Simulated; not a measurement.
# AlH₃: Electrostatic potentials at the Al nuclei

Cell: an entry of the Crystallography Open Database (COD) whose atoms were relaxed with PBE, the cell held.

```cif
data_AlH3
_symmetry_space_group_name_H-M 'Pnnm'
_symmetry_Int_Tables_number 58
_cell_length_a 5.3806
_cell_length_b 7.3555
_cell_length_c 5.7751
_cell_angle_alpha 90.000
_cell_angle_beta 90.000
_cell_angle_gamma 90.000
loop_
_atom_site_label
_atom_site_type_symbol
_atom_site_symmetry_multiplicity
_atom_site_Wyckoff_symbol
_atom_site_fract_x
_atom_site_fract_y
_atom_site_fract_z
Al1 Al 2 b 0.0000 0.0000 0.5000
Al3 Al 4 g 0.7889 0.0865 0.0000
H7 H 2 d 0.0000 0.5000 0.5000
H9 H 8 h 0.7966 0.0861 0.2988
H17 H 4 g 0.1009 0.1394 0.0000
H21 H 4 g 0.6787 0.3025 0.0000
```

One atom of each set is listed.

Computed with an electronic-structure code: DFT, r2SCAN, plane waves and PAW, scalar-relativistic, 500 eV cutoff, Γ-centred 5×4×5 k-points, Fermi–Dirac smearing 0.02 eV.

The potential at a nucleus is that of all electrons and the other nuclei. A higher potential binds the core electrons more strongly, so differences between sites of one element are the initial-state part of core-level shifts.

Question: Rank the Al sites by the potential at the nucleus, lowest first, and give each against the lowest.
A. Al3: 6 H at 1.68–1.76 Å
B. Al1: 6 H at 1.72–1.74 Å

Answer: A (0.00 V), B (0.31 V).

Time and hardware: the run behind this (24 atoms in its input) needed 34 s on one thread of Intel Xeon 6975P-C (Granite Rapids). Command: `dft run input.yaml --threads 1 --pin off --max-ram 2560MiB --backend cpu --events-out ev --progress --plain --runs-dir out`. The host was shared, so the time is rough. The program was a development build.
